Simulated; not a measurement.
# Structure relaxation of Nb3Sn

These are results of DFT r2SCAN, scalar-relativistic, plane waves, PAW, not measurements. Cutoff 500 eV, Γ-centred k mesh, Gaussian smearing, no spin polarisation in the final step.

The start puts Nb3Sn on the BiF3 (D0_3) structure type (Fm-3m, No. 225), with Sn in place of Bi, Nb in place of F, at a guessed volume.

```xyz
4
Lattice="0.0000 3.4033 3.4033 3.4033 0.0000 3.4033 3.4033 3.4033 0.0000" Properties=species:S:1:pos:R:3 pbc="T T T"
Nb    3.4033    3.4033    3.4033
Nb    1.7017    1.7017    1.7017
Nb    5.1050    5.1050    5.1050
Sn    0.0000    0.0000    0.0000
```

Cell and atoms relax at zero pressure; the relaxation can't lower the symmetry of the start. After a coarse first stage the cell is made exact in the group found at 0.06 Å.

The zero of energy is the elements' standard structures at the same level; no fitted shifts are applied.

(1) What does it relax into?

(2) What are its volume, energy, density and gap?

Answers

(1) It keeps Fm-3m (No. 225). The result still has the BiF3 (D0_3) structure. Conventional cell: a = 6.687 Å. Nb on Wyckoff site b (1 atom of the primitive cell) is coordinated by 8 Nb at 2.90 Å and 6 Sn at 3.34 Å; Nb on Wyckoff site c (2 atoms of the primitive cell) is coordinated by 4 Nb at 2.90 Å, 4 Sn at 2.90 Å and 6 Nb at 3.34 Å; around Sn lie 8 Nb at 2.90 Å and 6 Nb at 3.34 Å.

```
Nb Sn
1.0
     0.00000    3.34359    3.34359
     3.34359    0.00000    3.34359
     3.34359    3.34359    0.00000
Nb Sn
3 1
Direct
  0.50000 0.50000 0.50000
  0.25000 0.25000 0.25000
  0.75000 0.75000 0.75000
  0.00000 0.00000 0.00000
```

(2) The volume per atom is 18.69 Å³, the density is 8.83 g/cm³ and the energy over the elements is -0.04 eV/atom. The gap on the 12×12×12 mesh is 0 eV (a metal).

The final run used a 12×12×12 mesh on its 4-atom cell and 0.10 eV smearing. The k mesh leaves about 4 meV/atom of noise in metals. A structure relaxed within its symmetry needn't be a true minimum.

Cost: 3 runs of about 2 core-minutes in all, on Arm Neoverse V2 (shared hosts).